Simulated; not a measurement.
The calculation used an electronic-structure code, DFT PBE, scalar-relativistic, plane waves, PAW. All cells share a 420 eV cutoff and Γ-centred k meshes spaced about 0.3 Å⁻¹ or finer (0.25 for metals, 2π included). Collinear spin where magnetic atoms keep a moment.

Temperature and zero-point effects are left out.

Compare these two cells of Ta₂Ge₅Mo, each relaxed at this level.

A. (ferromagnetic moments up to 0.9 μB) Space group Fmmm (No. 69), orthorhombic, a = 4.888 Å, b = 8.621 Å, c = 14.089 Å. Around Ta lie 1 Ge at 2.54 Å, 8 Ge at 2.73–2.88 Å, 2 Ta at 3.14 Å and 2 Mo at 3.53 Å; Ge on a site of symmetry m is surrounded by 1 Mo at 2.66 Å, 4 Ta at 2.73–2.88 Å and 4 Ge at 2.80–2.96 Å; Ge on a site of symmetry mmm has 2 Mo at 2.44 Å and 2 Ta at 2.54 Å; around Mo lie 2 Ge at 2.44 Å, 4 Ge at 2.66 Å and 4 Ta at 3.53 Å.

B. (no moments) Space group P4/mmm (No. 123), tetragonal, a = 3.606 Å, c = 10.885 Å. Around Ta lie 1 Ta at 2.73 Å and 8 Ge at 2.77–2.89 Å; around Ge on a site of symmetry 2mm lie 4 Ge at 2.55 Å, 2 Mo at 2.68 Å and 2 Ta at 2.77 Å; Ge on a site of symmetry 4/mmm is surrounded by 8 Ta at 2.89 Å; around Mo lie 8 Ge at 2.68 Å.

Problem. Which is lower in energy, and by how much?

Solution. A is lower, by 86 meV/atom. A has space group Fmmm (No. 69), 18.6 Å³/atom and no gap on its mesh; B has space group P4/mmm (No. 123), 17.7 Å³/atom and no gap. Counting Ge atoms around Mo and Ta (those within 1.25 times the shortest such distance or 1.15 times the sum of covalent radii, 1.27 where that leaves under three), A has Ta 9, Mo 6 and B has Ta 8, Mo 8. B holds Ge–Ge nets (shortest 2.55 Å); in A the shortest Ge–Ge distance is 2.80 Å, near bonding range too. Their magnetic states differ too, which can make part of the margin. The lower one is the more open, so pressure narrows the difference. Even the lower one lies +0.16 eV/atom against the reference forms of the elements (uncorrected), so neither is stable at this level. Both come from trial cells of a structure search.

These runs have no spin–orbit coupling, which can matter for Ta. Another magnetic order may lie lower. Trial moments fell under 0.15 μB along the way in P4/mmm; another start might hold them. With atoms moved at random, B came back. A had no clear such test and can be a saddle point.

Wall times with 8 atoms in the input, where recorded: PBE single point, 35 s; PBE cell relaxation (2 runs), 63 s to 11 min each. They ran on one thread of Intel Xeon 6975P-C (Granite Rapids). Launch command: `dft run input.yaml --threads 1 --pin off --max-ram 2560MiB --backend cpu --events-out ev --progress --plain --runs-dir out`. This isn't a like-for-like benchmark. The hosts were shared with other jobs. The program was a development build.
